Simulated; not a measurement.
Level of theory: DFT PBE, scalar-relativistic, plane waves, PAW. All cells share a 420 eV cutoff and Γ-centred k meshes spaced at most about 0.3 Å⁻¹ (about 0.25 or finer for metals, 2π included). No spin polarisation in the final relaxations.

These are static total energies at zero pressure.

Two relaxed structures of Hg₂H₂Pd:

1.

```xyz
5
Lattice="3.2127 0.0000 0.0000 -1.6064 2.7823 0.0000 0.0000 0.0000 9.0572" Properties=species:S:1:pos:R:3 pbc="T T T"
Hg    1.6064    0.9274    6.9265
Hg    0.0000    1.8549    2.1307
H     1.6064    0.9274    5.2360
H     0.0000    1.8549    3.8212
Pd    0.0000    0.0000    0.0000
```

2.

```xyz
5
Lattice="3.0224 0.0000 0.0000 -1.5112 2.6175 0.0000 0.0000 0.0000 9.9411" Properties=species:S:1:pos:R:3 pbc="T T T"
Hg    1.5112    0.8725    8.2780
Hg    0.0000    1.7450    1.6632
H     1.5112    0.8725    4.3264
H     0.0000    1.7450    5.6147
Pd    0.0000    0.0000    4.9706
```

Question: Which is lower in energy, and by how much?

Answer: Cell 2 is lower, by 245 meV/atom. Cell 1 has space group P-3m1 (No. 164), 16.2 Å³/atom and no gap on its mesh; cell 2 has space group P-3m1 (No. 164), 15.7 Å³/atom and no gap. Counting H atoms around Hg and Pd (those within 1.25 times the shortest such distance or 1.15 times the sum of covalent radii, 1.27 where that leaves under three; a plus sign parts nearer from farther groups; the shortest distance is added where it exceeds 1.18 times the sum of covalent radii), cell 1 has Hg 1, Pd 6 from 4.2 Å and cell 2 has Hg 3+1 from 3.2 Å, Pd 6. Even the lower one lies +0.05 eV/atom against the reference forms of the elements (uncorrected), a margin that errors in the energy of the gaseous reference can exceed. In cell 1, around Hg lie 1 H at 1.69 Å and 3 Pd at 2.82 Å; around H lies 1 Hg at 1.69 Å; Pd is surrounded by 6 Hg at 2.82 Å and 6 Pd at 3.21 Å. In cell 2, around Hg lie 6 Hg at 3.02 Å and 3 H at 3.18 Å; H has 3 Pd at 1.86 Å, 3 H at 2.17 Å, 6 H at 3.02 Å and 3 Hg at 3.18 Å; Pd has 6 H at 1.86 Å. Both come from invented guesses.

No dispersion correction is applied, so the spacing and binding between layers, chains or molecules are poorly described (P-3m1 at 16.2 Å³/atom, P-3m1 at 15.7 Å³/atom), and this can change margins and order among such cells. Spin–orbit coupling, which can matter for Hg, is left out. With hydrogen, zero-point motion can shift such differences by 10 meV/atom or more. Cells relaxed within their symmetry can be saddle points.

Of two of the runs behind this (PBE cell relaxation; inputs of 5 atoms), the shorter took 15 s of wall time and the longer 26 s, on one thread of Intel Xeon 6975P-C (Granite Rapids). Launch command: `dft run input.yaml --threads 1 --pin off --max-ram 2560MiB --backend cpu --events-out ev --progress --plain --runs-dir out`. The hosts were shared, and the program was a development build.
